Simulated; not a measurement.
input.yaml:

```yaml
crystal:
  lattice:
    - [0.0, 2.5690935015, 2.5690935015]
    - [2.5690935015, 0.0, 2.5690935015]
    - [2.5690935015, 2.5690935015, 0.0]
  atoms:
    - { symbol: Cm, position: [0.5, 0.5, 0.5], spin: 7.18 }
    - { symbol: "N", position: [0.0, 0.0, 0.0] }
basis:
  ecutwfc: 420
  ecutrho_ratio: 4
kpoints:
  mp_grid: { grid: [12, 12, 12] }
hamiltonian:
  xc: pbesol
scf:
  occupations: { method: gaussian, width: 0.05 }
output:
  forces: true
  stress: true
  eigenvalues: true
  populations: true
magnetization:
  spin_polarized: true
```

The cell was built from a prototype; rock salt is the usual structure of such lanthanide and actinide compounds.

Task: What will the run give?

Result: Pressure -13.4 GPa, gap on the mesh zero (metallic), site spin moments Cm 6.48; N -0.11 μB (PBEsol, scalar-relativistic).

Output, machine lines left out:

```
Pseudopotentials: kind: paw
Pseudopotential: Cm, paw, valence charge 18, recommended cutoff 420 eV (normal), Cm.paw
Pseudopotential: N, paw, valence charge 5, recommended cutoff 420 eV (normal), N.paw
Crystal: 2 atoms, lattice volume = 33.913 Å³
Basis set: ecut = 420 eV, 645 PW (Γ), exchange–correlation on 50×50×50 points (8 copies of the dense FFT grid, shifted against one another)
Bands: 20, of which v1, the nominal top of the filled ones, is band 12 counted from 1 (11 counted from 0)
Symmetry: 48 space group operations
Space group: Fm-3m (ITA 225), of the structure as read, at distance tolerance 3.2e-5 Å
Magnetic group: BNS 225.116 (UNI 1618), of the structure as read, at distance tolerance 3.2e-5 Å
k-points: 72 of 1728
Initial density: superposition of atomic densities (chi_scale 0.1, normalization cell, long waves kept (reshape's long-wave potential 0.00 eV rms))
Starting moments: Σ|m| = 7.18 μB on 1 of 2 sites
Initial wavefunctions: pseudopotential atomic-orbital guess
Functional: x = pbesol(κ = 0.804, μ = 0.12346), c = pbesol(β = 0.046)
iter 1 solved again at ethr=1.40e-3 eV; its pass at ethr=3.10e-3 eV (dr2=3.21e-1 eV) is discarded
```

SCF trace (energy estimate counted from the last row):
```
iteration  ΔE (eV)  density residual (eV)  M (μB)
        1   -0.021                3.26e-1   6.980
        2    0.005                1.35e-1   6.981
        3   -0.019                1.22e-1   6.958
        4    0.005                3.13e-4   6.971
        5  3.1e-03                3.50e-4   6.974
        6  2.0e-04                1.30e-4   6.977
        7  2.6e-05                1.27e-5   6.979
        8  8.0e-06                1.55e-5   6.979
        9  4.0e-06                1.61e-6   6.979
       10    0.000                3.58e-8   6.979
       11    0.000                2.14e-8   6.979
```

```
SCF 1 converged in 11 iterations: F = -16374.993876 eV  dr2 = 2.14e-8
the search or the solves at the SCF's close seem to have found levels that the self-consistency loop had missed (the run counts 1). By its estimate they hold under 1e-12 electrons; where the run keeps them, the occupations were computed again with them
SCF converged after 11 iterations
Magnetization: 6.9785 μB (14.9893 up, 8.0107 down)
Absolute magnetization: 7.2316 μB (∫|ρ↑−ρ↓|, with the PAW one-centre terms)
Per-site moments (μB) at R_I (Å): [(6.47672, 1.05975), (-0.11326, 1.05975)]
Free energy (F): -16374.993876 eV
E sigma→0 (E₀):  -16374.993736 eV
Entropy (-TS):   -0.000280 eV (-0.140 meV/atom)
Fermi energy:    15.280761 eV
--- Per-component energies (eV) ---
  E_band       = 75.323829
  E_kinetic    = 484.372630
  E_local      = -1743.356865  (includes V_loc(G=0)·N_el)
  E_nonlocal   = 825.973792
  E_hartree    = 635.995121
  E_xc         = -234.941105
  E_vxc        = -268.530532  (∫ρ·V_xc dr)
  E_paw        = -13826.316963  (= ΣΔE_a)
  E_vpaw       = -495.131938  (= ΣTr[D̂ρ^β])
  E_aug_tail   = 0.000085  (compensation charges beyond the density's cutoff)
  E_ewald      = -2517.000028
  E_core_change = 0.279737  (= ΣΔE_core)
  E_smearing   = -0.000280  (= −TS)
--- Forces (eV/Å), atoms counted from 1 ---
  atom   1  Cm     0.00000000     0.00000000     0.00000000
  atom   2  N      0.00000000     0.00000000     0.00000000
--- Stress (GPa, compression-positive) ---
      -13.350413       0.000000       0.000000
        0.000000     -13.350413       0.000000
        0.000000       0.000000     -13.350413
  P = ⅓ Tr σ = -13.3504 GPa (-133.504 kbar)
--- Band table (eV; the first three rows and the last of 144) ---
  k-point 0 ↑: bands = ["-35.9875", "-5.5155", "-5.5155", "-5.5155", "1.5767", "11.8750", "11.8750", "11.8750", "12.5115", "13.1624", "13.1624", "13.1624", "15.7867", "15.7867", "15.7867", "16.2827", "17.0527", "17.0527", "17.0527", "19.4400"]
  k-point 1 ↑: bands = ["-35.9846", "-5.6152", "-5.5226", "-5.5226", "1.7164", "11.7589", "11.8800", "11.8800", "12.5222", "13.1252", "13.1252", "13.1634", "15.0726", "15.4431", "15.4431", "16.8126", "17.2917", "17.2917", "17.4337", "19.8647"]
  k-point 2 ↑: bands = ["-35.9767", "-5.8714", "-5.5420", "-5.5420", "2.0836", "11.4355", "11.8970", "11.8970", "12.5557", "13.0360", "13.0360", "13.1663", "14.2628", "14.7723", "14.7723", "17.3062", "17.8696", "17.8696", "18.3619", "20.8654"]
  k-point 71 ↓: bands = ["-32.2582", "-3.6220", "-3.6220", "-3.4419", "2.6866", "12.0599", "13.5476", "13.5476", "16.2920", "16.2920", "16.6857", "16.6857", "16.8628", "16.9385", "17.0671", "19.6047", "19.6047", "22.7071", "24.1373", "24.5927"]
--- Löwdin populations: 2 sites ---
  site symbol       q [e]    m [muB]
     0     Cm     17.4392     7.1257
     1      N      5.5229    -0.1533
```

Total energies depend on the potentials used, so only differences within one code and one set of settings carry meaning.

Without a U the 5f levels of Cm lie too near the Fermi level, so their share of the states there, and what hangs on it, is overstated. Scalar-relativistic only: spin–orbit splittings of the heavy atoms' levels are missing. Site moments are of spin, integrated over atomic spheres. No antiparallel order was tried.

Cost: the PBEsol single point behind this (2 atoms in its input) took 5.8 s of wall time on 4 threads (processor not recorded). The program was a development build.
